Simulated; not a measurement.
All numbers below come from DFT PBE, scalar-relativistic, plane waves, PAW. Cutoff 420 eV, Γ-centred meshes of about 0.25 Å⁻¹ or finer for metals and 0.3 Å⁻¹ for insulators (2π included), Gaussian smearing. Collinear spin where magnetic atoms keep a moment.

These are static total energies at zero pressure.

Compare these two cells of CrC2, each relaxed at this level.

1. (ferromagnetic moments up to 0.5 μB)

```yaml
crystal:
  lattice:
    - [2.53176, 0.00000, 0.00000]
    - [-1.26588, 2.19257, 0.00000]
    - [0.00000, 0.00000, 9.99095]
  atoms:
    - { symbol: Cr, position: [0.66667, 0.33333, 0.39698] }
    - { symbol: Cr, position: [0.33333, 0.66667, 0.60302] }
    - { symbol: C, position: [0.00000, 0.00000, 0.20297] }
    - { symbol: C, position: [0.33333, 0.66667, 0.20380] }
    - { symbol: C, position: [0.00000, 0.00000, 0.79703] }
    - { symbol: C, position: [0.66667, 0.33333, 0.79620] }
```

2. (ferromagnetic moments up to 0.5 μB)

```yaml
crystal:
  lattice:
    - [2.57630, 0.00000, 0.00000]
    - [-1.28815, 2.23114, 0.00000]
    - [0.00000, 0.00000, 7.51486]
  atoms:
    - { symbol: Cr, position: [0.33333, 0.66667, 0.25000] }
    - { symbol: Cr, position: [0.66667, 0.33333, 0.75000] }
    - { symbol: C, position: [0.66667, 0.33333, 0.46797] }
    - { symbol: C, position: [0.33333, 0.66667, 0.53203] }
    - { symbol: C, position: [0.33333, 0.66667, 0.96797] }
    - { symbol: C, position: [0.66667, 0.33333, 0.03203] }
```

Question: Which form is favoured at zero pressure, and by what margin per atom?

Answer: Cell 1 is lower, by 100 meV/atom. Cell 1 has space group P-3m1 (No. 164), 9.2 Å³/atom and no gap on its mesh; cell 2 has space group P6_3/mmc (No. 194), 7.2 Å³/atom and no gap. Counting C atoms around Cr (those within 1.25 times the shortest such distance or 1.15 times the sum of covalent radii), cell 1 has Cr 6 and cell 2 has Cr 8. Cell 1 and cell 2 both hold C–C nets. Even the lower one lies +0.47 eV/atom against the reference forms of the elements (uncorrected), so neither is stable at this level. Both come from trial cells of a structure search.

No dispersion correction is applied, so the spacing and binding between layers, chains or molecules are poorly described (P-3m1), and this can change margins and order among such cells. The magnetic state reached may not be the lowest. Cell 1 has imaginary phonons (to 114i cm⁻¹), so it is a saddle point at this level. Other cells relaxed within their symmetry can be saddle points. Some types were kept out of the candidates beforehand, so the set may lack a known form.

Wall times, where recorded: PBE cell relaxation (2 runs, 6 atoms), 1.8 min each on one thread; PBE phonon run, 7.9 min on 3 threads. They ran on Intel Xeon Platinum 8488C (Sapphire Rapids). Launch command of the longest: `dft run input.yaml --threads 3 --pin off --max-ram 7680MiB --backend cpu --events-out ev --progress --plain --runs-dir out`. This isn't a like-for-like benchmark. The hosts were shared with other jobs. The program was a development build.
